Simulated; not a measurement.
Level of theory: DFT PBE, scalar-relativistic, plane waves, PAW. All cells share a 420 eV cutoff and Γ-centred k meshes spaced at most about 0.3 Å⁻¹ (about 0.25 or finer for metals, 2π included). No spin polarisation.

Temperature and zero-point effects are left out.

Two relaxed structures of ScTa:

A.

```
CELL_PARAMETERS angstrom
1.52190 0.87867 5.07591
-1.52190 0.87867 5.07591
0.00000 -1.75734 5.07591
ATOMIC_POSITIONS crystal
Sc 0.00000 0.00000 0.00000
Ta 0.50000 0.50000 0.50000
```

B.

```
CELL_PARAMETERS angstrom
4.91864 0.00000 0.00000
0.00000 2.98015 0.00000
0.00000 0.00000 5.60751
ATOMIC_POSITIONS crystal
Sc 0.75000 0.00000 0.65047
Sc 0.25000 0.00000 0.34953
Ta 0.75000 0.50000 0.12550
Ta 0.25000 0.50000 0.87450
```

Problem. Which is lower in energy, and by how much?

Solution. B is lower, by 58 meV/atom. A has the CuPt (L1_1) type, space group R-3m (No. 166), 20.4 Å³/atom and no gap on its mesh; B has the AuCd (B19) type, space group Pmma (No. 51), 20.5 Å³/atom and no gap. Counting all near atoms (those within 1.25 times the shortest distance at each site), A and B both have Sc 12, Ta 12. Even the lower one lies +0.16 eV/atom against the reference forms of the elements (uncorrected), so neither is stable at this level. Both come from invented guesses.

Spin–orbit coupling, which can matter for Ta, is left out. Cells relaxed within their symmetry can be saddle points.
